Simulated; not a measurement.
## Step by step: CuO, relaxation of cell and atoms

All numbers below come from DFT, PBE, PAW with the program's default frozen-core files, scalar-relativistic.

Command: `dft run input.yaml --threads 1 --pin off --max-ram 2048MiB --backend cpu --events-out ev --progress --plain --runs-dir out` The run took 11 s on 1 thread of Arm Neoverse V2, on a shared host, peak memory 0.32 GiB.

```yaml
crystal:
  lattice:
    - [2.8125, 0.0, 0.0]
    - [0.0, 2.8125, 0.0]
    - [0.0, 0.0, 2.8125]
  atoms:
    - { symbol: Cu, position: [0.0, 0.0, 0.0] }
    - { symbol: O, position: [0.5, 0.5, 0.5] }
kpoints:
  mp_grid: { grid: [12, 12, 12] }
scf:
  occupations: { method: fermi_dirac, width: 0.08 }
hamiltonian:
  xc: pbe
  pseudopotentials: { kind: paw }
output:
  forces: true
  stress: true
relax:
  f_tol: 0.005
  max_steps: 80
  cell: {}
```

The cell is built from the CsCl type as a first guess.

The cutoff is 420 eV; energies and pressures of the walk include the program's estimate of the Pulay term.

Each frame lists the cell vectors (Å), then Cartesian positions (Å); symmetry keeps all forces zero. Free energies count from the first step, -7189.7180 eV.

The walk took 8 evaluations in all; steps that aren't listed are left out.

Step 1: E = 0.0 meV, P = -20.73 GPa

```
cell 2.8125 0.0000 0.0000 0.0000 2.8125 0.0000 0.0000 0.0000 2.8125
Cu    0.0000    0.0000    0.0000
O     1.4062    1.4062    1.4062
```

Step 2: E = -281.7 meV, P = -8.12 GPa

```
cell 2.6880 0.0000 0.0000 0.0000 2.6880 0.0000 0.0000 0.0000 2.6880
Cu    0.0000    0.0000    0.0000
O     1.3440    1.3440    1.3440
```

Step 3:

```
cell 2.6187 0.0000 0.0000 0.0000 2.6187 0.0000 0.0000 0.0000 2.6187
Cu    0.0000    0.0000    0.0000
O     1.3094    1.3094    1.3094
```

Step 4: E = -313.4 meV, P = -0.42 GPa

```
cell 2.6419 0.0000 0.0000 0.0000 2.6419 0.0000 0.0000 0.0000 2.6419
Cu    0.0000    0.0000    0.0000
O     1.3210    1.3210    1.3210
```

Step 5: E = -313.7 meV, P = -0.01 GPa

```
cell 2.6398 0.0000 0.0000 0.0000 2.6398 0.0000 0.0000 0.0000 2.6398
Cu    0.0000    0.0000    0.0000
O     1.3199    1.3199    1.3199
```

Step 6: E = -306.0 meV, P = -0.56 GPa (the cell of the step before, solved again on a basis chosen afresh, hence the jump)

(1) Give the energy, pressure of step 3.

(2) How does the relaxation end?

Results:

(1) E = -310.0 meV, P = 4.30 GPa
```
Cu    0.0000    0.0000    0.0000
O     1.3094    1.3094    1.3094
```

(2) It converges, with a = 2.637 Å, b = 2.637 Å, c = 2.637 Å, α = 90.00°, β = 90.00°, γ = 90.00° (conventional cell, space group Pm-3m). The last solve (on a basis chosen afresh for the final cell, so its energy is not quite comparable) gives E = -306.2 meV, P = 0.00 GPa:
```
cell 2.6368 0.0000 0.0000 0.0000 2.6368 0.0000 0.0000 0.0000 2.6368
Cu    0.0000    0.0000    0.0000
O     1.3184    1.3184    1.3184
```
